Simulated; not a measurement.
# ThCr2Si2-type YIr2Si2

Level of theory: DFT, PBE, scalar-relativistic, no spin polarisation; plane waves to 420 eV with PAW datasets, 10×10×10 k-mesh, Gaussian smearing of 0.05 eV. The datasets are the program's generated set soft_2.

```xyz
5
Lattice="-2.0404 2.0404 4.9875 2.0404 -2.0404 4.9875 2.0404 2.0404 -4.9875" Properties=species:S:1:pos:R:3 pbc="T T T"
Y     0.0000    0.0000    0.0000
Ir    0.0000    2.0404    2.4937
Ir    2.0404    0.0000    2.4937
Si    0.0000    0.0000    3.7745
Si    0.0000    0.0000    6.2004
```

The compound is reported in the structure type of the start.

The run above is the reference. The same cell was run again with other input settings; several of them aren't fit for production, so the rows show the settings' effect and aren't properties of the material.

| keys changed | outcome | ΔE (meV/atom) | P (GPa) | gap on the mesh (eV) | cell moment (μB) | largest force component (eV/Å) | SCF iterations | rough core-seconds | new warnings |
| --- | --- | --- | --- | --- | --- | --- | --- | --- | --- |
| none (reference) | converged | 0.0 | 0.0 | metal | – | 0.002 | – | – | – |
| scf.convergence.dr2_threshold: 1e-09; hamiltonian.xc: "pbe" → "pbesol" | converged | – | -5.3 | metal | – | 0.216 | 8 | 17 | stress scf threshold loose |
| basis.xc_grid: 3; scf.occupations.width: 0.05 → null; scf.occupations.method: "gaussian" → "tetrahedron" | converged | -0.4 | 0.0 | metal | – | 0.017 | 6 | 15 | band table not solved further; tetrahedron derivatives may miss energy slope |
| scf.occupations.width: 0.05 → null; scf.occupations.method: "gaussian" → "tetrahedron"; hamiltonian.dispersion: "d3bj"; scf.lower_state_search: "standard" | converged | – | -5.2 | metal | – | 0.021 | 6 | 18 | band table not solved further; tetrahedron derivatives may miss energy slope |
| scf.mixing.algorithm: "anderson"; scf.mixing.beta: 0.1; scf.mixing.ndim: 2; basis.xc_grid: 1 | converged | 0.0 | 0.0 | metal | – | 0.002 | 27 | 40 | – |

ΔE is the energy with the smearing extrapolated to zero. It is left out where the change alters the Hamiltonian or the spin treatment. The varied runs start from atomic densities (corrected by the program's trained start where that serves), with the default search for lower states unless a row changes it.

**Question.** What happens with these changes: scf.convergence.dr2_threshold: 1e-06; kpoints.mp_grid.shift: [0.5, 0.5, 0.5]?

**Answer.** outcome converged, ΔE (meV/atom) 0.0, P (GPa) 0.0, gap on the mesh (eV) metal, largest force component (eV/Å) 0.012, SCF iterations 6, rough core-seconds 15, new warnings force scf threshold loose; stress scf threshold loose.

**Question.** What happens with these changes: kpoints.mp_grid.shift: [0.5, 0.5, 0.5]; scf.occupations.width: 0.05 → null; scf.occupations.method: "gaussian" → "tetrahedron"?

**Answer.** outcome converged, ΔE (meV/atom) -0.4, P (GPa) 0.0, gap on the mesh (eV) metal, largest force component (eV/Å) 0.011, SCF iterations 6, rough core-seconds 15, new warnings band table not solved further; tetrahedron derivatives may miss energy slope.

The pair part of a dispersion correction pulls inward (a three-body part mostly pushes out), and in metals and ionic crystals with large ions it often overbinds.

3 further runs (cut off, refused for memory, with changed atoms or starts, or in doubt) are left out.

Of the reference: Scalar-relativistic only: spin–orbit splittings of the heavy atoms' levels are missing. The cell is a metal with an odd number of electrons, and spin polarisation wasn't tried.

Hardware for the timed runs behind this: 4 threads of Arm Neoverse V2. The hosts were shared with other jobs. The program was a development build.
